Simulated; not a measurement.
# Is this LiY3 stable against decomposition?

Method: DFT PBE, scalar-relativistic, plane waves, PAW. All cells share a 420 eV cutoff and Γ-centred k meshes spaced at most about 0.3 Å⁻¹ (about 0.25 or finer for metals, 2π included). No spin polarisation.

The zero of energy is the elements' standard structures at the same level; no fitted shifts are applied.

All energies are static (0 K, no zero-point motion).

The competitors are the elements and 2 reference phases of this chemical system (from databases or known types: Li3Y, LiY3), relaxed at the same level; other known phases may be missing.

The candidate was reached from: TlIn3 type (P4/mmm).

```yaml
crystal:
  lattice:
    - [3.63385, 0.00000, 0.00000]
    - [0.00000, 3.63385, 0.00000]
    - [0.00000, 0.00000, 8.82898]
  atoms:
    - { symbol: Li, position: [0.00000, 0.00000, 0.00000] }
    - { symbol: Y, position: [0.50000, 0.50000, 0.77978] }
    - { symbol: Y, position: [0.00000, 0.00000, 0.50000] }
    - { symbol: Y, position: [0.50000, 0.50000, 0.22022] }
```

Question: Into what would it decompose?

Answer: Its formation energy is 0.062 eV/atom. The lowest competing mixture at this composition is this:

```
phase  space group   source  share of atoms  ΔE_f (eV/atom)
   Li            -  element          0.2500         -0.0036
    Y            -  element          0.7500           0.000
```

The lowest database cell of Li (-0.0036) lies slightly below the reference, hence the non-zero entry.

The mixture lies at -0.001 eV/atom, and the candidate lies 63 meV/atom above it. The candidate matches no cell in the subsets of the Crystallography Open Database and the Materials Project at hand. It is metastable at best. Checks: no imaginary mode on a 2×2×1 q mesh.
